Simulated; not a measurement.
## AuCu3-type LaOs₃

Level of theory: DFT, PBE, scalar-relativistic, no spin polarisation; plane waves to 420 eV with PAW datasets, 8×8×8 k-mesh, Gaussian smearing of 0.05 eV; PAW files: the program's generated set soft_2.

```yaml
crystal:
  lattice:
    - [4.14707, 0.00000, 0.00000]
    - [0.00000, 4.14707, 0.00000]
    - [0.00000, 0.00000, 4.14707]
  atoms:
    - { symbol: La, position: [0.00000, 0.00000, 0.00000] }
    - { symbol: Os, position: [0.00000, 0.50000, 0.50000] }
    - { symbol: Os, position: [0.50000, 0.50000, 0.00000] }
    - { symbol: Os, position: [0.50000, 0.00000, 0.50000] }
```

This is a trial structure made by placing the elements on a prototype's sites, so it needn't be the stable form.

The geometry was relaxed with PBE and stays fixed; the gap of the first row includes a band path, the others are on their meshes. A negative pressure means that the level wants a smaller cell.

| level | k-mesh | gap (eV) | P (GPa) | f electrons (Löwdin) | rough cost (core-min) |
| --- | --- | --- | --- | --- | --- |
| PBE | 8×8×8 | metal | 0.0 | 0.42 | – |
| HSE06 | 6×6×6 | metal | -5.2 | 0.33 | 2.2 |

Question: One more run on this cell gave a gap of zero (metallic), a pressure of -2.6 GPa. Which level was it?
A. PBEsol (8×8×8)
B. PBE with spin–orbit coupling (8×8×8)
C. LDA (8×8×8)
D. r²SCAN (8×8×8, 500 eV)

Answer: D.

Question: One more run on this cell gave a gap of zero (metallic), a pressure of -7.8 GPa. Which level was it?
A. r²SCAN (8×8×8, 500 eV)
B. PBE with spin–orbit coupling (8×8×8)
C. PBEsol (8×8×8)
D. LDA (8×8×8)

Answer: C.

The levels offered and not asked for:
```
                       level  k-mesh  gap (eV)  P (GPa)  f electrons (Löwdin)  rough cost (core-min)
PBE with spin–orbit coupling   8×8×8     metal      1.0                  0.42                      1
                         LDA   8×8×8     metal    -11.4                  0.42                   0.08
```

**Why the levels differ.**

To first order a pressure P at this geometry moves the equilibrium volume by ΔV/V ≈ P/B0, with B0 = 187 GPa from PBE's equation of state: PBE with spin–orbit coupling 0.97/187.3 = +0.5 %, about 17.9 Å³/atom; r²SCAN −2.60/187.3 = −1.4 %, about 17.6 Å³/atom; PBEsol −7.76/187.3 = −4.1 %, about 17.1 Å³/atom; LDA −11.39/187.3 = −6.1 %, about 16.7 Å³/atom; HSE06 −5.20/187.3 = −2.8 %, about 17.3 Å³/atom (from 17.83). These are estimates, not relaxations, and those over 6 % overshoot where the cell shrinks, since it stiffens.

The pressures rise from LDA over PBEsol to PBE. The gradient terms favour an uneven density and so weaken the binding; PBEsol's are smaller than PBE's, and LDA has none.

The hybrid's mesh is coarser. The hybrid's pressure is less tightly converged. Pressures are a third of the stress tensor's trace; costs are rough, on shared cores (Arm Neoverse V2).
